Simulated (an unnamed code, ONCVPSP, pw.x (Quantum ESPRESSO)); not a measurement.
What a changed setting does to a pw.x run (bcc Ta)

Potential: optimised norm-conserving Vanderbilt (ONCV), ONCVPSP 4.0.1.1 (patched build), LDA (Perdew-Wang 92); core [Kr] 4d10 4f14, reference 5s2 5p6 5d3 6s2; waves: 5s+6s: rc 1.70 bohr, ncon 4, nbas 8, qcut 8.3 1/bohr, 2 projectors; 5p: rc 1.80 bohr, ncon 4, nbas 8, qcut 8.6 1/bohr, 2 projectors, debl 2.6 Ha; 5d: rc 2.80 bohr, ncon 3, nbas 8, qcut 5.7 1/bohr, 2 projectors, debl 0.55 Ha; f scattering state at 0.04 Ha: rc 2.30 bohr, ncon 4, nbas 7, qcut 5.6 1/bohr, 1 projector; local part: polynomial inside 1.10 bohr (lpopt 4, dvloc0 6 Ha); core correction: Teter function, fcfact 5.25, rcfact 1.65.

The reference run (k-mesh 14³, cutoffs 65/260 Ry, Fermi–Dirac 0.01 Ry, mixing_beta 0.4, conv_thr 1e-9, no spin) gives 0.35 GPa at 17.128 Å³/atom, where all-electron LAPW gives 1.38 GPa. This run, with its own iteration cap, changes occupations to fixed, a wrong or extreme entry chosen on purpose.

```
&control
  calculation='scf', prefix='x', pseudo_dir='./', outdir='./tmp', tstress=.true., disk_io='none'
/
&system
  ibrav=0, nat=1, ntyp=1, ecutwfc=65, ecutrho=260, nbnd=14,
  occupations='fixed'
/
&electrons
  conv_thr=1e-09, mixing_beta=0.4, electron_maxstep=70
/
ATOMIC_SPECIES
Ta 1.0 Ta.UPF
CELL_PARAMETERS angstrom
  -1.62386113 1.62386113 1.62386113
  1.62386113 -1.62386113 1.62386113
  1.62386113 1.62386113 -1.62386113
ATOMIC_POSITIONS crystal
Ta 0.0000 0.0000 0.0000
K_POINTS automatic
14 14 14 0 0 0
```

```bash
pw.x < Ta.scf.in > Ta.scf.out
```

**Question.** How does the run end?

**Answer.** It stops with "electrons: charge is wrong: smearing is needed".

```
Message from routine setup:
     the system is metallic, specify occupations
     Message from routine setup:
     using ibrav=0 with symmetry is DISCOURAGED, use correct ibrav instead
     lattice parameter (alat)  =       5.3151  a.u.
     unit-cell volume          =     115.5855 (a.u.)^3
     number of electrons       =        13.00
     number of Kohn-Sham states=           14
     kinetic-energy cutoff     =      65.0000  Ry
     charge density cutoff     =     260.0000  Ry
     scf convergence threshold =      1.0E-09
     Exchange-correlation= SLA  PW   NOGX NOGC
     number of k points=   104
     iteration #  1     ecut=    65.00 Ry     beta= 0.40
     Error in routine electrons (1):
     charge is wrong: smearing is needed
```

The run took about 5 s on one core of a shared host (Neoverse-V2, 96 threads, 742 GiB, load 49).

Quantum ESPRESSO was version 7.5.
